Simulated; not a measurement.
# ThCo5 (CaCu5 type): other levels of theory at one geometry

An exercise on one series of results from a longer session: the logs are not shown, and one member is left open.

Method: DFT at several levels, plane waves, PAW.

6 further runs of the same task are left out: 5 that didn't finish, 1 set aside as unsound or not needed.

### The system as given

Symmetry: P6/mmm, No. 191, hexagonal system. Conventional cell: a = 4.946 Å, b = 4.946 Å, c = 4.012 Å, α = 90.00°, β = 90.00°, γ = 120.00°. Th (site symmetry 6/mmm) is surrounded by 18 Co at 2.86 to 3.18 Å. Around Co (site symmetry -6m2) lie 6 Co at 2.46 Å. Co (site symmetry mmm) is surrounded by 8 Co at 2.46 to 2.47 Å.

As a file:

```xyz
6
Lattice="4.9464 0.0000 0.0000 -2.4732 4.2837 0.0000 0.0000 0.0000 4.0122" Properties=species:S:1:pos:R:3 pbc="T T T"
Th    0.0000    0.0000    0.0000
Co    0.0000    2.8558    0.0000
Co    2.4732    1.4279    0.0000
Co    2.4732    0.0000    2.0061
Co    1.2366    2.1419    2.0061
Co   -1.2366    2.1419    2.0061
```

An earlier run at PBE left this cell at 14.169 Å³/atom and 0.00 GPa (8×8×8 mesh), a metal on this mesh, moments in the atoms' spheres Th -0.19; Co 1.32, 1.46 μB.

Levels to run: PBE+SOC, moments along [001]; r²SCAN; PBEsol; LDA. Hardware: 4 threads of Arm Neoverse V2, shared host.

Set-up of the first run:

input.yaml

```yaml
crystal:
  lattice:
    - [4.9463979764, -1.0e-10, 0.0]
    - [-2.4731989881, 4.2837063049, 0.0]
    - [0.0, 0.0, 4.0122303573]
  atoms:
    - { symbol: Th, position: [0.0, 0.0, 0.0] }
    - { symbol: Co, position: [0.3333333333, 0.6666666667, 0.0], spin: 1.5, spin_axis: [0.0, 0.0, 1.0] }
    - { symbol: Co, position: [0.6666666667, 0.3333333333, 0.0], spin: 1.5, spin_axis: [0.0, 0.0, 1.0] }
    - { symbol: Co, position: [0.5, 0.0, 0.5], spin: 1.5, spin_axis: [0.0, 0.0, 1.0] }
    - { symbol: Co, position: [0.5, 0.5, 0.5], spin: 1.5, spin_axis: [0.0, 0.0, 1.0] }
    - { symbol: Co, position: [0.0, 0.5, 0.5], spin: 1.5, spin_axis: [0.0, 0.0, 1.0] }
basis:
  ecutwfc: 420
  ecutrho_ratio: 4
kpoints:
  mp_grid: { grid: [8, 8, 8] }
hamiltonian:
  xc: pbe
scf:
  occupations: { method: gaussian, width: 0.05 }
output:
  forces: true
  stress: true
  eigenvalues: true
  populations: true
  hubbard: { sites: [{ species: Th, l: f }] }
  dos: { projected: true, de: 0.02 }
  write_density: true
  write_potential: true
  elf: true
  volumetric_format: npy
magnetization:
  noncollinear: true
  spin_orbit: true
```

Launch:

```sh
dft run input.yaml --threads 4 --pin off --max-ram 6144MiB --backend cpu --events-out ev --progress --plain --runs-dir out
```

Steps of the session up to this table: PBE+SOC, moments along [001]; r²SCAN; PBEsol; LDA.

One table of the session follows, with a row left open; its other results are not shown here.

```
                       level  pressure (GPa)  largest spin moment (μB)
                         PBE             0.0                      1.46
                         LDA               ?                         ?
                      PBEsol            -7.6                      1.44
PBE+SOC, moments along [001]            -0.3                      1.46
                      r²SCAN            -0.5                      1.76
```

**Question.** Estimate the row for LDA.

The run gave: pressure (GPa): -13.3; largest spin moment (μB): 1.37. In the column «pressure (GPa)» it is the lowest.

The pressure runs from -13.3 GPa (LDA) to 0.0 GPa (PBE); a negative pressure means that level wants a smaller cell, a positive one a larger cell. Total energies of different levels have different zeros and can't be compared.

To keep in mind: Warnings in the runs' records: stress scf threshold loose, stability check not made.
